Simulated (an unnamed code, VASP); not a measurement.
**Al: VASP beside the unnamed code**

```xyz
1
Lattice="2.6174 0.0000 0.0000 0.0000 2.6174 0.0000 0.0000 0.0000 2.6174" Properties=species:S:1:pos:R:3 pbc="T T T"
Al    0.0000    0.0000    0.0000
```

The cell was built by a generator and needn't be a form met in nature.

Alike in both runs: task relaxation of cell and atoms; functional BLYP; k mesh 12 × 12 × 12; occupations fermi-dirac, width 0.1 eV; no spin polarisation.

|  | VASP | unnamed code |
| --- | --- | --- |
| version | VASP 6.6.1 | unnamed code |
| potentials or method | VASP PAW PBE potentials, release 64 (Al) | plane waves (420 eV) with PAW, scalar-relativistic |
| plane-wave cutoff (eV) | 600 | 420 |
| valence electrons in the cell | 3 | 3 |

```csv
,VASP,unnamed code,unnamed code less VASP
relaxed volume (Å³/atom),21.69,21.67,-0.021
relaxed cell length with the largest relative difference (Å),2.789,2.788,-0.0009
energy change over the relaxation (meV/atom),-120,-118,+2.2
```

Caveats: the volume moved by over 15 % (VASP); the PAW data sets were made with another functional, which shifts forces and pressure a little (VASP).

How long it took:

|  | VASP | unnamed code |
| --- | --- | --- |
| wall time | not given | 3.1 s |
| run on | 1 core | 2 threads |
| processor | AMD EPYC 7R43 (Zen 3) | Arm Neoverse V1 |
| launch command | `mpirun -np 1 vasp_std > vasp.out` | not recorded |

Each time is that of a single run on a host shared with other jobs, which can slow it. The unnamed code's time covers its whole relaxation, of 7 steps. The unnamed code was a development build.
